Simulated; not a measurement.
Computed with an electronic-structure code, DFT PBE, scalar-relativistic, plane waves, PAW. Settings: cutoff 420 eV, Γ-centred meshes spaced at most about 0.3 Å⁻¹, and about 0.25 Å⁻¹ or finer for metals (2π included), Gaussian smearing. No spin polarisation.

These are static total energies at zero pressure.

Question: Order these relaxed structures of MgSi₃N by energy, lowest first, with the energy over the lowest of them.
A.

```
Mg Si N
1.0
     2.32469   -4.12653    0.00000
     2.32469    4.12653    0.00000
     0.00000    0.00000    5.16903
Mg Si N
1 3 1
Direct
  0.00000 0.00000 0.50000
  0.70990 0.29010 0.00000
  0.29010 0.70990 0.00000
  0.00000 0.00000 0.00000
  0.50000 0.50000 0.00000
```

B.

```
Mg Si N
1.0
     4.19795    0.00000    0.00000
     0.00000    4.19795    0.00000
     0.00000    0.00000    4.06952
Mg Si N
1 3 1
Cartesian
  0.0000 0.0000 4.0247
  0.0000 2.0990 1.9486
  2.0990 0.0000 1.9486
  2.0990 2.0990 0.5285
  2.0990 2.0990 2.8327
```

Answer: A (0 meV/atom), B (15 meV/atom). Forms: A Cmmm; B P4mm. Counting Mg or Si atoms around N (for each partner element, those within 1.25 times its shortest distance or 1.15 times the sum of covalent radii, where it is the nearest in units of that sum or under 1.3): A has N 2; B has N 1. A and B both hold Si–Si nets. Both come from invented guesses. The lowest form computed isn't among them: it has space group Pm (No. 6), 16.4 Å³/atom and lies 0.53 eV/atom below the best shown. Even the lowest of the cells shown lies +0.48 eV/atom against the elements.

For metals, differences of a few meV/atom aren't resolved. Cells relaxed within their symmetry can be saddle points. Some types were kept out of the candidates beforehand, so the set may lack a known form.
